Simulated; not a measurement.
# LaN (zincblende): exact exchange against the cheap answer (a further series), part 3 of 3

Aim: see how the gap and pressure of LaN (zincblende) move with the amount and range of exact exchange, and what each run costs. The cell was built by placing the elements on the sites of a structure type; the runs don't test whether it is the stable form.

DFT at several levels, plane waves, PAW. The steps go on from the part before.

### 5 HSE06 form (fraction 0.1)

input.yaml

```yaml
crystal:
  lattice:
    - [0.0, 2.8064815652, 2.8064815652]
    - [2.8064815652, 0.0, 2.8064815652]
    - [2.8064815652, 2.8064815652, 0.0]
  atoms:
    - { symbol: La, position: [0.0, 0.0, 0.0] }
    - { symbol: "N", position: [0.25, 0.25, 0.25] }
basis:
  ecutwfc: 420
  ecutrho_ratio: 4
kpoints:
  mp_grid: { grid: [4, 4, 4] }
hamiltonian:
  xc: { preset: hse06, exx: { coeff: 0.1, omega: 0.20787 } }
scf:
  occupations: { method: gaussian, width: 0.05 }
  n_extra_bands: 9
output:
  forces: true
  stress: true
  eigenvalues: true
  populations: true
  hubbard: { sites: [{ species: La, l: f }] }
  dos: { projected: true, de: 0.02 }
```

Started as:

```bash
$ dft run input.yaml --threads 4 --pin off --max-ram 6144MiB --backend cpu --events-out ev --progress --plain --runs-dir out
```

The log of the run:

```text
Warning: output.stress: scf.convergence.dr2_threshold = 1e-7 eV (the SCF's general default) is looser than the 2e-10 eV advised for a printed stress (1e-10 eV for each atom of the cell: 2). What an SCF threshold leaves in a stress goes as its square root, and in the free energy as the threshold itself, and one threshold admits the most on a small cell: of the crystals measured, under no hybrid functional and no lock of the moments, on runs that ended without the residual-converged pass, on stresses that held no estimate of that error, the worst erred by over 100 MPa in a component at 1e-7 eV an atom and by under 5 at 1e-10. Set scf.convergence.dr2_threshold to 2e-10 eV or tighter. The threshold is an SCF's pass mark: one that does not reach it within its budget of iterations ends unconverged, or closes short of it on a stop that the run arms, and scf.convergence.dr2_threshold's page says what that costs each kind of run
Warning: output.stress: scf.exx.energy_threshold = 1e-6 eV is looser than the 2e-8 eV advised for a stress under a hybrid functional (1e-8 eV for each atom of the cell: 2). Every SCF of the exchange loop can meet its threshold on dr2 while the loop round them stops early: no threshold on dr2 bounds what that leaves in the stress. Set scf.exx.energy_threshold to 2e-8 eV or tighter. The threshold is the loop's pass mark: a loop that does not reach it within its budget of cycles ends unconverged, and scf.exx.energy_threshold's page has the law
Warning: RAYON_NUM_THREADS=4 ignored (pool sized by the plan → 4); use --threads N
La: projections on atomic orbitals take those of the free atom [Kr 4d10] 4f0 5s2 5p6 5d1 6s2, of charge +0.00 (hamiltonian.pseudopotentials.projection_atoms); the dataset's partial waves leave at most 1.9e-5 of an orbital's norm unspanned inside its sphere
scf.n_extra_bands = 9 over 8 filled bands (N_el = 16.0): the run solves 17 bands
Engine: dft, aarch64-unknown-linux-gnu
Pseudopotentials: kind: paw
Pseudopotential: La, paw, valence charge 11, recommended cutoff 420 eV (normal), La.paw
Pseudopotential: N, paw, valence charge 5, recommended cutoff 420 eV (normal), N.paw
Functional definition: unnamed
  parameter a_1 = 0.1
  parameter omega_1 = 0.20787/angstrom
  exchange = pbe_x + (-a_1)*pbe_x_sr(omega_1) + a_1*exact_x_sr(omega_1)
  correlation = pbe_c
Crystal: 2 atoms, lattice volume = 44.210 Å³
Basis set: ecut = 420 eV, 869 PW (Γ), exchange–correlation on 54×54×54 points (8 copies of the dense FFT grid, shifted against one another)
Bands: 17, of which v1, the nominal top of the filled ones, is band 8 counted from 1 (7 counted from 0)
Symmetry: 24 space group operations
Space group: F-43m (ITA 216), of the structure as read, at distance tolerance 3.5e-5 Å
k-points: 8 of 64 (time reversal used)
Non-local potential: La, projectors of the file, l = 0: 3, l = 1: 2, l = 2: 2, l = 3: 3
Non-local potential: N, projectors of the file, l = 0: 2, l = 1: 2, l = 2: 1
PAW form: soft (Blöchl's): semilocal exchange-correlation on the pseudo side does not see the compensation charge
PAW frozen core: La, regenerated for the run's functional, and the local potential with it (the file was generated under x = pbe(κ = 0.804, μ = 0.2195149727645171), c = pbe(β = 0.06672455060314922))
PAW frozen core: N, regenerated for the run's functional, and the local potential with it (the file was generated under x = pbe(κ = 0.804, μ = 0.2195149727645171), c = pbe(β = 0.06672455060314922))
PAW one-centre angular grid: La, 590 points (default); XC on 64 Gauss nodes
PAW one-centre angular grid: N, 110 points (default); XC on 64 Gauss nodes
Initial density: superposition of atomic densities (neutral atoms: chi_scale 0, normalization atom), corrected by the library's trained network
Initial wavefunctions: pseudopotential atomic-orbital guess
Functional: x = pbe(κ = 0.804, μ = 0.2195149727645171), c = pbe(β = 0.06672455060314922), warm-up for x = pbe(κ = 0.804, μ = 0.2195149727645171) + 0.1 (exact − pbe) at short range (hse, ω = 0.20787 Å⁻¹), c = pbe(β = 0.06672455060314922)
SCF iter   1: F=—  HF=-6636.579994 eV  |F-HF|=—  |Δ(HF+E_count)|=         —  Δρ=3.45e-3  dr2=6.36e-3  ethr=1.77e-3  ⟨swp⟩=5.4  Hψ=598  notcnv=0
preconditioner: auto → none  [insulator: Δε(μ)=1.200 eV  Ē_g=12.467 eV  σ=0.050 eV  W_gap=1.00  n_scr=14 (ndim 8)  ℏωp=20.9 eV  f_vac=0.000  D(μ)=0.00/eV (n_scr^D=0)]
iter 2 solved again at ethr=3.01e-6 eV; its pass at ethr=3.98e-5 eV (dr2=4.81e-4 eV) is discarded
SCF iter   2: F=—  HF=-6636.580601 eV  |F-HF|=—  |Δ(HF+E_count)|=   6.07e-4  Δρ=1.35e-3  dr2=4.71e-4  ethr=3.01e-6  ⟨swp⟩=2.8  Hψ=558  notcnv=0
SCF iter   3: F=-6636.580937 eV  HF=-6636.580900 eV  |F-HF|=3.70e-5  |Δ(HF+E_count)|=   2.99e-4  Δρ=3.72e-4  dr2=4.79e-5  ethr=2.95e-6  ⟨swp⟩=3.5  Hψ=251  notcnv=0
SCF 1 stopped early in 3 iterations: F = -6636.580937 eV  dr2 = 4.79e-5
Initial density: handed on by an earlier stage of this run
Initial wavefunctions: those handed on with the density
Functional: x = pbe(κ = 0.804, μ = 0.2195149727645171) + 0.1 (exact − pbe) at short range (hse, ω = 0.20787 Å⁻¹), c = pbe(β = 0.06672455060314922)
Exchange kernel: α = 0.1000, screened, ω = 0.2079 Å⁻¹, Wigner–Seitz truncation, v(0) = 1025.7680 eV·Å³, q-mesh 4×4×4, nearest image of the exchange supercell L = 15.88 Å, pair-density grid 18×18×18, without the augmentation charges, whose exchange is taken in its separable form by FFT convolution over the k-point mesh (sized by the pseudopotential files, 24×24×24 at the most), smooth part of the exact exchange by density-matrix convolution
Frozen-core exchange: fock
SCF iter   1: F=—  HF=-6638.303915 eV  |F-HF|=—  |Δ(HF+E_count)|=         —  Δρ=5.03e-3  dr2=2.22e-2  ethr=2.99e-6  ⟨swp⟩=10.0  Hψ=764  notcnv=0
preconditioner: auto → none  [insulator: Δε(μ)=1.629 eV  Ē_g=13.708 eV  σ=0.050 eV  W_gap=1.00  n_scr=14 (ndim 8)  ℏωp=20.9 eV  f_vac=0.000  D(μ)=0.00/eV (n_scr^D=0)]
SCF iter   2: F=—  HF=-6638.301991 eV  |F-HF|=—  |Δ(HF+E_count)|=   1.92e-3  Δρ=6.39e-3  dr2=2.06e-2  ethr=2.99e-6  ⟨swp⟩=5.0  Hψ=518  notcnv=0
SCF iter   3: F=—  HF=-6638.298173 eV  |F-HF|=—  |Δ(HF+E_count)|=   3.82e-3  Δρ=1.17e-3  dr2=6.32e-4  ethr=2.99e-6  ⟨swp⟩=5.0  Hψ=426  notcnv=0
SCF iter   4: F=—  HF=-6638.298894 eV  |F-HF|=—  |Δ(HF+E_count)|=   7.21e-4  Δρ=4.70e-4  dr2=1.11e-4  ethr=2.99e-6  ⟨swp⟩=3.9  Hψ=292  notcnv=0
SCF iter   5: F=—  HF=-6638.298881 eV  |F-HF|=—  |Δ(HF+E_count)|=   1.32e-5  Δρ=1.81e-4  dr2=1.20e-5  ethr=6.79e-7  ⟨swp⟩=2.5  Hψ=211  notcnv=0
SCF iter   6: F=—  HF=-6638.298886 eV  |F-HF|=—  |Δ(HF+E_count)|=   4.47e-6  Δρ=8.26e-5  dr2=4.21e-6  ethr=6.11e-8  ⟨swp⟩=4.5  Hψ=323  notcnv=0
SCF iter   7: F=-6638.298885 eV  HF=-6638.298885 eV  |F-HF|=1.60e-7  |Δ(HF+E_count)|=   8.25e-7  Δρ=1.51e-5  dr2=5.32e-7  ethr=2.39e-8  ⟨swp⟩=3.4  Hψ=239  notcnv=0
SCF 2 stopped early in 7 iterations: F = -6638.298885 eV  dr2 = 5.32e-7
hybrid outer 1: dexx = +8.779e-4 eV, tail = 1.60e-6 eV
Exchange kernel: α = 0.1000, screened, ω = 0.2079 Å⁻¹, Wigner–Seitz truncation, v(0) = 1025.7680 eV·Å³, q-mesh 4×4×4, nearest image of the exchange supercell L = 15.88 Å, pair-density grid 18×18×18, without the augmentation charges, whose exchange is taken in its separable form by FFT convolution over the k-point mesh (sized by the pseudopotential files, 24×24×24 at the most), smooth part of the exact exchange by density-matrix convolution
Frozen-core exchange: fock
SCF iter   1: F=—  HF=-6638.298873 eV  |F-HF|=—  |Δ(HF+E_count)|=         —  Δρ=5.92e-5  dr2=1.97e-6  ethr=4.98e-8  ⟨swp⟩=6.0  Hψ=474  notcnv=0
preconditioner: auto → none  [insulator: Δε(μ)=1.573 eV  Ē_g=13.585 eV  σ=0.050 eV  W_gap=1.00  n_scr=14 (ndim 8)  ℏωp=20.9 eV  f_vac=0.000  D(μ)=0.00/eV (n_scr^D=0)]
SCF iter   2: F=—  HF=-6638.298873 eV  |F-HF|=—  |Δ(HF+E_count)|=   4.43e-7  Δρ=7.71e-6  dr2=3.55e-8  ethr=1.23e-8  ⟨swp⟩=3.4  Hψ=225  notcnv=0
SCF iter   3: F=-6638.298873 eV  HF=-6638.298873 eV  |F-HF|=9.42e-9  |Δ(HF+E_count)|=   2.67e-8  Δρ=3.78e-6  dr2=1.12e-8  ethr=2.06e-10  ⟨swp⟩=5.0  Hψ=295  notcnv=0
SCF 3 converged in 3 iterations: F = -6638.298873 eV  dr2 = 1.12e-8
  Residual-converged pass: ⟨swp⟩=3.6  Hψ=263  notcnv=0  max |occ|·‖R‖ = 2.3e-6 eV (tolerance 2.4e-6 eV)  dr2=1.18e-8  dr2_onsite=4.70e-10  max |Δocc| = 9.1e-116
hybrid outer 2: dexx = +8.664e-9 eV, tail = 2.33e-8 eV, Δε = 1.03e-3 eV (about 1.91e-4 eV left of the loop's levels)
hybrid SCF converged: 2 outer / 10 inner (+3 warm-up), last move |dexx| = 8.66e-9 eV, tail = 2.33e-8 eV
Stability not checked: this state was not tested for a lower state beside it, because the functional holds exact exchange (a hybrid, or Hartree-Fock), whose exchange loop this test does not read (fock_operator; see scf.lower_state_search)
Free energy (F): -6638.298873 eV
Frozen-core exchange: fock
Harris-Foulkes:  -6638.298873 eV  (|F-HF|=9.42e-9)
Internal energy: -6638.298873 eV  (E = F + TS)
E sigma→0 (E₀):  -6638.298873 eV
Fermi energy:    9.749437 eV
--- Per-component energies (eV) ---
  E_band       = -41.559647
  E_kinetic    = 322.517932
  E_local      = -579.938036  (includes V_loc(G=0)·N_el)
  E_nonlocal   = 140.237348
  E_hartree    = 195.773366
  E_xc         = -185.058733
  E_vxc        = -207.279622  (∫ρ·V_xc dr)
  E_exx        = -14.038412  (= α·E_x^exact, valence–valence)
  E_paw        = -5545.928755  (= ΣΔE_a)
  E_vpaw       = -80.567066  (= ΣTr[D̂ρ^β])
  E_aug_tail   = 0.000090  (compensation charges beyond the density's cutoff)
  E_ewald      = -971.787250
  E_core_change = -0.076420  (= ΣΔE_core)
  E_smearing   = -0.000000  (= −TS)
  E_closure    = -0.000001  (closes the sum)
  Σ components = -6638.298873   (vs F -6638.298873, Δ=0.00e0)
--- Forces (eV/Å), atoms counted from 1 ---
  atom   1  La     0.00000000     0.00000000     0.00000000
  atom   2  N     -0.00000000     0.00000000    -0.00000000
  max |Σ_I F_I| component: 4.05e-16 eV/Å
--- Stress (GPa, compression-positive) ---
       -0.671213      -0.000000      -0.000000
       -0.000000      -0.671213       0.000000
       -0.000000       0.000000      -0.671213
  P = ⅓ Tr σ = -0.6712 GPa (-6.712 kbar)
--- Band table (eV; the first three rows and the last of 8) ---
  k-point 0: bands = ["-22.8307", "-5.7239", "-5.7239", "-5.7239", "-3.1872", "6.9334", "6.9334", "6.9334", "10.5352", "13.6674", "13.6674", "13.6674", "14.3520", "14.3520", "14.3813", "14.3813", "14.3813"]
  k-point 1: bands = ["-22.7592", "-6.8194", "-5.8145", "-5.8145", "-2.3570", "7.1840", "7.2760", "7.2760", "11.8800", "13.3040", "13.3040", "13.5710", "14.2042", "14.2042", "14.3895", "14.7562", "14.7562"]
  k-point 2: bands = ["-22.6857", "-7.5628", "-5.9018", "-5.9018", "-1.9693", "7.5419", "7.5419", "8.3160", "12.0713", "13.4513", "13.4938", "13.4938", "14.2300", "14.2300", "14.3978", "15.1225", "15.1225"]
  k-point 7: bands = ["-22.6375", "-7.5263", "-6.4417", "-6.2047", "-1.3664", "7.5876", "7.7516", "8.7547", "11.6633", "12.7948", "13.7674", "13.8572", "14.1728", "14.2597", "14.4492", "14.4511", "14.6653"]
--- Löwdin populations: 2 sites ---
  site symbol       q [e]
     0     La     10.3376
     1      N      5.6303
  spilling = 0.002004 (of n_electrons = 16.000000)
--- Occupation matrices: 1 shell (Löwdin-built; ε = 2.00e-2, provisional) ---
  La0 f_4F: site group Td (-43m)
  La0 f_4F -      Tr n = 0.1112  λ = 0.011 0.011 0.011 0.019 0.019 0.019 0.022  [7× z3 0.14 (T1 0.43) T1(0.43)]
  Tr n, λ and their labels are of the run-group-symmetrised matrices; stabiliser: 48 of 48 elements of G0×{1,Θ} (closed), max defect 8.7e-17 at τ = 4.2e-3
```

Run time: 10 s. Hardware: 4 threads of Arm Neoverse N1, shared host; peak memory 0.65 GiB.

Result: volume 22.105 Å³/atom, pressure -0.67 GPa, gap on the mesh 1.57 eV.

States per cell in windows of 1 eV (zero at the valence-band top), total and by projection:

```
from  to  total  La 4f  N 2p  La 5d
  -7  -6   0.00   0.00  0.00   0.00
  -6  -5   0.00   0.00  0.00   0.00
  -5  -4   0.00   0.00  0.00   0.00
  -4  -3   0.00   0.00  0.00   0.00
  -3  -2   0.50   0.01  0.27   0.17
  -2  -1   3.40   0.10  2.11   0.96
  -1   0   2.10   0.09  1.48   0.38
   0   1   0.00   0.00  0.00   0.00
   1   2   0.01   0.00  0.00   0.00
   2   3   1.79   0.31  0.14   0.96
   3   4   1.45   0.48  0.17   0.67
   4   5   4.76   3.67  0.09   0.85
```

### 6 The sweep

What follows sums up all 3 parts.

| level | exact exchange | gap on the mesh (eV) | change of gap (eV) | pressure (GPa) | wall time | CPU time |
| --- | --- | --- | --- | --- | --- | --- |
| PBE (earlier series) | 0.00 | 1.18 | 0 | -0.2 | 0.98 s | 1.9 s |
| PBE0 form (fraction 0.05) | 0.05 | 1.51 | +0.33 | -0.4 | 9.4 s | 30 s |
| PBE0 + D4 | 0.25 | 2.85 | +1.67 | -3.5 | 11 s | 33 s |
| PBE0 form (fraction 0.1) | 0.10 | 1.84 | +0.66 | -0.6 | 9.8 s | 31 s |
| HSE06 form (fraction 0.1) | 0.10 | 1.57 | +0.39 | -0.7 | 10 s | 32 s |

Changes count from PBE. Times are on 4 threads of Arm Neoverse N1, shared host; the hybrid runs also made densities of states.

Against 1.18 eV at PBE, the runs with exact exchange give 1.51 (PBE0 form (fraction 0.05)) to 2.85 eV (PBE0 + D4). The pressure spans -3.5 to -0.2 GPa, negative where a level wants a smaller cell on this coarse mesh, whose own error is in all of them. Levels with a dispersion term owe part of their pull to it. The median run with exact exchange took 17 times the CPU time of the cheap one. Gaps are over this coarse mesh alone, and total energies of different levels can't be compared. The program warned that the SCF threshold is loose for the stress of this hybrid run.
